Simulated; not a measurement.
**Two states of VF3**

```
V F
1.0
     0.00000    3.88338    3.88338
     3.88338    0.00000    3.88338
     3.88338    3.88338    0.00000
V F
2 6
Direct
  0.00000 0.00000 0.00000
  0.50000 0.50000 0.50000
  0.75000 0.25000 0.25000
  0.25000 0.75000 0.75000
  0.25000 0.75000 0.25000
  0.75000 0.25000 0.75000
  0.25000 0.25000 0.75000
  0.75000 0.75000 0.25000
```

Single point with r2SCAN. Cutoff 500 eV, PAW datasets, 5×5×5 Γ-centred k mesh, fermi-dirac filling (width 0.0246 eV).

State A: V1 up, V2 down (collinear spin). State B: V1 up, V2 up (collinear spin).

**Question.** Which state is lower, and how do they differ?

**Answer.** State B is lower by 1.4 meV an atom at zero smearing.

```
state  free energy (meV/atom)  largest moment in a small sphere (μB)  net moment (μB/cell)  gap on mesh (eV)  pressure (GPa)  largest force (eV/Å)
    A                     1.5                                   1.51                  0.00              0.85            -2.0                  0.01
    B                     0.0                                   1.55                  4.00              0.32            -2.1                  0.31
```

Origin: a known structure type with other elements, at an estimated volume, so it need not be a known compound. Caveats: the state breaks the symmetry of the cell; an odd or shifted mesh can miss the band edges, so this level's true gap may be smaller.

Of two timed runs behind this (inputs of 8 atoms), the shorter took 5.1 min of wall time and the longer 5.8 min, on one thread (processor not recorded). The program was a development build.
